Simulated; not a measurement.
# Be started in the widest void in rocksalt SrO, 65 atoms, charge −1

Level of theory: DFT, PBEsol, PAW, plane waves.

Command:

```sh
dft run in.yaml --threads 8 --pin off --max-ram 118750MiB --runs-dir r --events-out ev --progress --plain --backend cuda --devices 0,
```

The input less its lattice and atoms (starting moments on atoms near the defect: 1 μB in all):

```yaml
crystal:
  symmetry: { detect: false }
kpoints:
  mp_grid: { grid: [1, 1, 1], shift: [0.25, 0.25, 0.25] }
hamiltonian:
  xc: pbesol
total_charge: -1
magnetization:
  spin_polarized: true
scf:
  occupations: { method: fermi_dirac, width: 0.01 }
relax:
  f_tol: 0.03
  max_steps: 80
  escape_saddle: false
  adjacent_minimum: "off"
output:
  forces: true
  eigenvalues: true
  populations: true
  charged_corrections: { epsilon: 14.5 }
```

Start:

```xyz
65
Lattice="10.2455 0.0000 0.0000 0.0000 10.2455 0.0000 0.0000 0.0000 10.2455" Properties=species:S:1:pos:R:3 pbc="T T T"
O     2.5324    0.0350   10.2415
O     2.5503    0.0278    5.1305
O     2.5781    5.1573    0.0018
O     2.5755    5.1198    5.1326
O     7.7104    0.0177   10.2177
O     7.7007    0.0093    5.1057
O     7.7145    5.0757   10.2013
O     7.6643    5.0908    5.1365
O    10.2298    2.5369   10.2410
O     0.0406    2.5540    5.1393
O     0.0156    7.6895   10.2254
O     0.0035    7.6642    5.1446
O     5.1265    2.5673    0.0001
O     5.1166    2.5133    5.1315
O     5.0996    7.6772    0.0388
O     5.1149    7.6816    5.1346
O    10.2307    0.0027    2.5608
O    10.2240   10.2344    7.6661
O     0.0236    5.1224    2.5344
O     0.0011    5.0827    7.6744
O     5.1169    0.0235    2.5321
O     5.1246    0.0143    7.6408
O     5.1173    5.0725    2.5337
O     5.1402    5.1211    7.6741
O     2.5496    2.5897    2.5842
O     2.5593    2.5517    7.6955
O     2.5492    7.6668    2.5765
O     2.5673    7.6951    7.6677
O     7.6829    2.5623    2.5677
O     7.6649    2.5362    7.6836
O     7.6872    7.7164    2.5737
O     7.6760    7.6267    7.6864
Sr    0.0087    0.0248    0.0031
Sr   10.2405   10.2394    5.1162
Sr    0.0197    5.1176    0.0035
Sr   10.2442    5.1343    5.1234
Sr    5.1004   10.2442    0.0136
Sr    5.1677    0.0136    5.1742
Sr    5.0972    5.1065   10.2146
Sr    5.1139    5.1261    5.1164
Sr    2.5756    2.5515   10.2375
Sr    2.5640    2.5295    5.1415
Sr    2.5505    7.6710   10.2239
Sr    2.5615    7.6757    5.1285
Sr    7.6904    2.5343   10.2115
Sr    7.7076    2.5723    5.1269
Sr    7.7121    7.6832    0.0032
Sr    7.6765    7.6955    5.1321
Sr    2.5666    0.0176    2.5676
Sr    2.5483   10.2353    7.6773
Sr    2.5855    5.0996    2.5793
Sr    2.5798    5.1188    7.6802
Sr    7.7086    0.0111    2.5336
Sr    7.7063   10.2325    7.6992
Sr    7.6877    5.1287    2.5465
Sr    7.6746    5.1223    7.6468
Sr    0.0139    2.5706    2.5466
Sr    0.0113    2.5370    7.6697
Sr    0.0012    7.7011    2.5614
Sr    0.0196    7.6734    7.7094
Sr    5.1215    2.5657    2.5276
Sr    5.1549    2.5818    7.7006
Sr    5.1296    7.6872    2.5804
Sr    5.1101    7.6787    7.6786
Be    3.8559    3.8418    3.8413
```

Steps:

```csv
step,energy less the first (eV),largest force component (eV/Å)
start,0.000,2.550
1,-1.932,0.793
2,-3.313,1.227
3,-4.417,0.581
4,-4.561,1.044
5,-4.947,0.156
6,-4.958,0.028
```

A structure on the way, about -3.31 eV from the start:

```xyz
65
Lattice="10.2455 0.0000 0.0000 0.0000 10.2455 0.0000 0.0000 0.0000 10.2455" Properties=species:S:1:pos:R:3 pbc="T T T"
O     2.5742    0.0348    0.0278
O     2.5302   10.2039    5.1464
O     2.5386    5.1571   10.1925
O     2.6741    5.0127    5.0047
O     7.6909   10.2390   10.2300
O     7.6624    0.0182    5.0998
O     7.6676    5.1057    0.0203
O     7.7284    5.1399    5.1433
O     0.0317    2.5681    0.0285
O    10.2051    2.5314    5.1519
O    10.2445    7.6843   10.2381
O     0.0252    7.6519    5.1097
O     5.1467    2.5291   10.1987
O     5.0197    2.6492    5.0167
O     5.1071    7.6586    0.0300
O     5.1524    7.7199    5.1505
O     0.0368    0.0223    2.5719
O    10.2417   10.2336    7.6825
O    10.2020    5.1424    2.5256
O     0.0340    5.0974    7.6544
O     5.1498   10.1949    2.5121
O     5.1107    0.0178    7.6491
O     4.9988    4.9822    2.6721
O     5.1518    5.1445    7.7248
O     2.6937    2.7020    2.6893
O     2.5357    2.5357    7.7348
O     2.5337    7.7352    2.5404
O     2.5791    7.6577    7.6557
O     7.7343    2.5359    2.5416
O     7.6578    2.5657    7.6588
O     7.6570    7.6534    2.5732
O     7.6872    7.6769    7.6895
Sr    0.0166    0.0112    0.0095
Sr   10.1965   10.1998    5.1261
Sr   10.2018    5.1219   10.1962
Sr    0.0334    5.1004    5.1022
Sr    5.1254   10.1933   10.1929
Sr    5.1085    0.0339    5.1041
Sr    5.0986    5.0986    0.0275
Sr    5.3203    5.3086    5.3194
Sr    2.5923    2.5768    0.0243
Sr    2.3725    2.3637    5.3256
Sr    2.5601    7.7236   10.1944
Sr    2.5895    7.6547    5.1056
Sr    7.7379    2.5580   10.1904
Sr    7.6617    2.5786    5.1058
Sr    7.6825    7.6712    0.0093
Sr    7.7334    7.7227    5.1208
Sr    2.5916    0.0423    2.5886
Sr    2.5604   10.1912    7.7317
Sr    2.3583    5.3291    2.3581
Sr    2.5843    5.1001    7.6444
Sr    7.7421   10.1918    2.5512
Sr    7.6822    0.0126    7.6788
Sr    7.6515    5.0961    2.5820
Sr    7.7334    5.1274    7.7270
Sr    0.0447    2.5829    2.5853
Sr   10.1992    2.5574    7.7222
Sr   10.1967    7.7271    2.5523
Sr    0.0185    7.6708    7.6729
Sr    5.3368    2.3543    2.3574
Sr    5.1148    2.5737    7.6511
Sr    5.1108    7.6566    2.5774
Sr    5.1269    7.7259    7.7226
Be    3.8439    3.8374    3.8236
```

End:

```
O Sr Be
1.0
    10.24549    0.00000    0.00000
     0.00000   10.24549    0.00000
     0.00000    0.00000   10.24549
O Sr Be
32 32 1
Direct
  0.25157 0.00266 0.00267
  0.24930 0.99310 0.50088
  0.24910 0.50090 0.99303
  0.27832 0.47190 0.47168
  0.74994 0.00007 0.00023
  0.74728 0.00264 0.49889
  0.74717 0.49870 0.00278
  0.75730 0.50044 0.50066
  0.00322 0.25088 0.00267
  0.99379 0.24857 0.50092
  0.00071 0.74930 0.00022
  0.00328 0.74661 0.49887
  0.50153 0.24842 0.99301
  0.47242 0.27766 0.47158
  0.49934 0.74649 0.00280
  0.50114 0.75668 0.50067
  0.00326 0.00263 0.25096
  0.00080 0.00010 0.74935
  0.99354 0.50084 0.24864
  0.00335 0.49877 0.74661
  0.50147 0.99289 0.24868
  0.49950 0.00264 0.74667
  0.47258 0.47179 0.27751
  0.50110 0.50043 0.75686
  0.27805 0.27753 0.27725
  0.24927 0.24861 0.75653
  0.24915 0.75650 0.24863
  0.25119 0.74686 0.74687
  0.75715 0.24850 0.24867
  0.74745 0.25050 0.74687
  0.74741 0.74677 0.25071
  0.75027 0.74958 0.74980
  0.00057 0.99998 0.00001
  0.99668 0.99610 0.50087
  0.99654 0.50072 0.99603
  0.99944 0.49864 0.49871
  0.50145 0.99589 0.99606
  0.49940 0.99866 0.49874
  0.49921 0.49867 0.99894
  0.51803 0.51749 0.51755
  0.25154 0.25087 0.99918
  0.23267 0.23188 0.51770
  0.24938 0.75342 0.99596
  0.25139 0.75077 0.49857
  0.75408 0.24888 0.99603
  0.75125 0.25076 0.49868
  0.75018 0.74944 0.00001
  0.75374 0.75307 0.50087
  0.25159 0.99911 0.25092
  0.24959 0.99606 0.75343
  0.23228 0.51781 0.23182
  0.25147 0.49845 0.75077
  0.75406 0.99597 0.24899
  0.75027 0.99975 0.74975
  0.75121 0.49837 0.25103
  0.75368 0.50077 0.75313
  0.99972 0.25092 0.25102
  0.99671 0.24893 0.75335
  0.99653 0.75346 0.24898
  0.00047 0.74954 0.74963
  0.51849 0.23170 0.23182
  0.49925 0.25080 0.75090
  0.49907 0.75062 0.25088
  0.50140 0.75304 0.75318
  0.37539 0.37471 0.37441
```

The run converged.

Time: 13 s of wall time on one NVIDIA GB300 with 8 processor threads, on a host shared with other runs; peak host memory 1.9 GiB.

(1) How much energy did the relaxation gain, and which atom moved most?

The moment started at 1 μB and ended at 3.0 μB; no other spin state is shown. The program warned that the state may not be the lowest. The one k point has no symmetry partners, which can distort the end along one axis.

## Answers

(1) 4.96 eV in 6 steps, from a start with small random displacements (neighbours that lie too close to an added atom are first pushed off); atom 14 (O) moved 0.53 Å, the median atom 0.05 Å (drift of the whole cell removed).
